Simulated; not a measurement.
## Relaxing tin (simple cubic)

Computed with DFT, r2SCAN, plane waves (500 eV) with PAW, scalar-relativistic. The PAW files were generated under PBE, with cores re-solved for the functional.

k-point mesh 10×10×10, Fermi-Dirac smearing 0.1 eV, no spin polarisation. Cell and atoms relax.

Starting structure:

```yaml
crystal:
  lattice:
    - [3.11678992, 0.0, 0.0]
    - [0.0, 3.11678992, 0.0]
    - [0.0, 0.0, 3.11678992]
  atoms:
    - { symbol: Sn, position: [0.0, 0.0, 0.0] }
hamiltonian:
  xc: r2scan
  pseudopotentials:
    kind: paw
    paw:
      Sn: "pseudopotentials/Sn.paw"
basis:
  ecutwfc: 500
  fft_grid_basis: typed
kpoints:
  mp_grid: { grid: [10, 10, 10], shift: [0, 0, 0] }
magnetization:
  spin_polarized: false
scf:
  occupations: { method: fermi_dirac, width: 0.1 }
relax:
  max_steps: 60
  f_tol: 0.01
  cell: {}
output:
  write_density: true
  write_potential: true
  elf: true
  volumetric_format: npy
```

What cell does the relaxation end in?

Pm-3m with a = 3.052 Å; 28.43 Å³ per atom against 30.28 at the start (-6.1 %).

How much energy does the relaxation gain?

18.1 meV per atom.

Timing: the r2SCAN relaxation behind this took 17 s (wall time) on one thread of Intel Xeon Platinum 8259CL (Skylake/Cascade Lake). The command was `dft run input.yaml --threads 1 --pin off --max-ram 3584MiB --backend cpu --events-out ev --progress --plain --runs-dir out`. The host was shared, so the time is rough. The program was a development build.
